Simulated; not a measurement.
Computed with DFT PBE, scalar-relativistic, plane waves, PAW. Cutoff 420 eV, Γ-centred 16×16×16 mesh (6-atom cell), Gaussian smearing of 0.02 eV, no spin polarisation.

Formation energies are uncorrected and refer to the elements' standard structures at the same level (N₂ as a molecule).

Q: Suggest a trial structure for a tetragonal narrow-gap semiconductor made of Al, N and Sc, with a gap near 0.3 eV, a formation energy near −1.55 eV/atom and about 11 Å³ per atom, in a cell of 6 atoms.

A: Sc₂AlN₃, space group I4/mmm (No. 139). Around Sc lie 6 N at 2.12–2.33 Å, 4 Al at 3.06 Å and 8 Sc at 3.12–3.18 Å; Al has 2 N at 2.08 Å, 4 N at 2.21 Å and 8 Sc at 3.06 Å; N on a site of symmetry 4mm has 1 Al at 2.08 Å and 5 Sc at 2.21–2.33 Å; N on a site of symmetry 4/mmm has 2 Sc at 2.12 Å and 4 Al at 2.21 Å.

```
Sc Al N
1.0
    -1.56241    1.56241    6.53337
     1.56241   -1.56241    6.53337
     1.56241    1.56241   -6.53337
Sc Al N
2 1 3
Direct
  0.66242 0.66242 0.00000
  0.33758 0.33758 0.00000
  0.00000 0.00000 0.00000
  0.84078 0.84078 0.00000
  0.50000 0.50000 0.00000
  0.15922 0.15922 0.00000
```

| Property | Result |
| --- | --- |
| Volume per atom | 10.63 Å³ |
| Density | 4.14 g/cm³ |
| Formation energy | −1.548 eV/atom |
| Gap on the 16×16×16 mesh of the 6-atom cell | 0.31 eV |

The cell was found from a structure generator's guess, not taken from experiment. Other answers may fit too; this one was computed.

Kohn–Sham gaps at this level usually fall short of measured ones. Small gaps are read on the mesh alone, and bands can cross between its points. A structure relaxed within its symmetry needn't be a true minimum. Another cell of Sc2AlN3 relaxed alike, in P-3m1, lies 47 meV/atom lower, so this cell isn't the stable form at this level.

Wall times with 6 atoms in the input, where recorded: PBE single point, 9.9 s; PBE cell relaxation (3 runs), 58 s to 2.7 min each. They ran on one thread of AMD EPYC (Zen 3). Launch command: `dft run input.yaml --threads 1 --pin off --max-ram 2560MiB --backend cpu --events-out ev --progress --plain --runs-dir out`. The times give a sense of scale, and aren't a controlled comparison. The hosts were shared, so the times are rough. The program was a development build.
